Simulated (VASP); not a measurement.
**HgSe: band structure with PBE+D3(BJ)**

HgSe:

```
Hg Se
1.0
     4.04837    0.00000    0.00000
    -2.02418    3.50599    0.00000
     0.00000    0.00000    9.93084
Hg Se
3 3
Direct
  0.34708 0.00000 0.33333
  0.00000 0.34708 0.66667
  0.65292 0.65292 0.00000
  0.29490 0.00000 0.83333
  0.00000 0.29490 0.16667
  0.70510 0.70510 0.50000
```

The cell was built by a generator and needn't be a form met in nature.

```yaml
Program: VASP 6.6.1
Task: band structure
Functional: PBE
Dispersion: D3(BJ)
Potentials_or_basis: VASP PAW PBE potentials, release 64 (Hg, Se)
Cutoff: 520 eV
k_mesh: 9 × 9 × 3
Occupations: gaussian, width 0.03 eV
Spin: no spin polarisation
Further_INCAR_settings: ALGO = Normal; EDIFF = 1e-06; NBANDS = 36
```

```yaml
Pressure: -0.1 GPa
Largest_force: 0.004 eV/Å
Band_gap_along_the_path: none (metal or under the smearing width)
Dispersion_energy_per_atom: -0.411 eV
```

Forces in eV/Å, atoms in the order of the input:
```
Hg  -0.004  0.000  0.000
Hg   0.002 -0.003  0.000
Hg   0.002  0.003  0.000
Se   0.004  0.000  0.000
Se  -0.002  0.003  0.000
Se  -0.002 -0.003  0.000
```

Levels at the corners of the path, in eV from the Fermi level:
```tsv
point	band 25	band 26	band 27	band 28	band 29	band 30
Γ	-0.38	-0.18	-0.18	0.00	2.57	2.57
M	-1.22	-1.06	-0.71	-0.62	2.03	2.14
M	-1.22	-1.06	-0.71	-0.62	2.03	2.14
K	-1.14	-1.14	-0.77	1.18	1.38	1.38
K	-1.14	-1.14	-0.77	1.18	1.38	1.38
Γ	-0.38	-0.18	-0.18	0.00	2.57	2.57
Γ	-0.38	-0.18	-0.18	0.00	2.57	2.57
A	-0.59	0.15	0.15	1.07	1.07	2.77
A	-0.59	0.15	0.15	1.07	1.07	2.77
L	-1.89	-0.37	-0.36	0.30	0.32	2.74
L	-1.89	-0.37	-0.36	0.30	0.32	2.74
H	-2.42	-1.79	-1.79	2.04	2.04	2.46
H	-2.42	-1.79	-1.79	2.04	2.04	2.46
A	-0.59	0.15	0.15	1.07	1.07	2.77
L	-1.89	-0.37	-0.36	0.30	0.32	2.74
M	-1.22	-1.06	-0.71	-0.62	2.03	2.14
K	-1.14	-1.14	-0.77	1.18	1.38	1.38
H	-2.42	-1.79	-1.79	2.04	2.04	2.46
```

Core levels (eV, on the scale of the bands):
```csv
atom,levels
1 Hg,"1s -83139.5, 2s -14727.1, 2p -12694.5, 3s -3489.8, 3p -2902.9, 3d -2286.6, 4s -762.2, 4p -569.9, 4d -342.0, 4f -89.4, 5s -111.6, 5p -59.9"
2 Hg,"1s -83139.5, 2s -14727.1, 2p -12694.5, 3s -3489.8, 3p -2902.9, 3d -2286.6, 4s -762.2, 4p -569.9, 4d -342.0, 4f -89.4, 5s -111.6, 5p -59.9"
3 Hg,"1s -83139.5, 2s -14727.1, 2p -12694.5, 3s -3489.8, 3p -2902.9, 3d -2286.6, 4s -762.2, 4p -569.9, 4d -342.0, 4f -89.4, 5s -111.6, 5p -59.9"
4 Se,"1s -12494.7, 2s -1598.1, 2p -1404.5, 3s -204.8, 3p -144.2, 3d -44.4"
5 Se,"1s -12494.7, 2s -1598.1, 2p -1404.5, 3s -204.8, 3p -144.2, 3d -44.4"
6 Se,"1s -12494.7, 2s -1598.1, 2p -1404.5, 3s -204.8, 3p -144.2, 3d -44.4"
```

It took 6.3 min on 2 MPI ranks on Intel(R) Xeon(R) Platinum 8175M CPU @ 2.50GHz (Skylake/Cascade Lake), with other jobs on the host, peak memory 0.4 GiB a rank.

Caveat: spin-orbit coupling is left out, which moves the levels of the heavy elements; pairwise dispersion overbinds metals, which lowers pressure and volume.
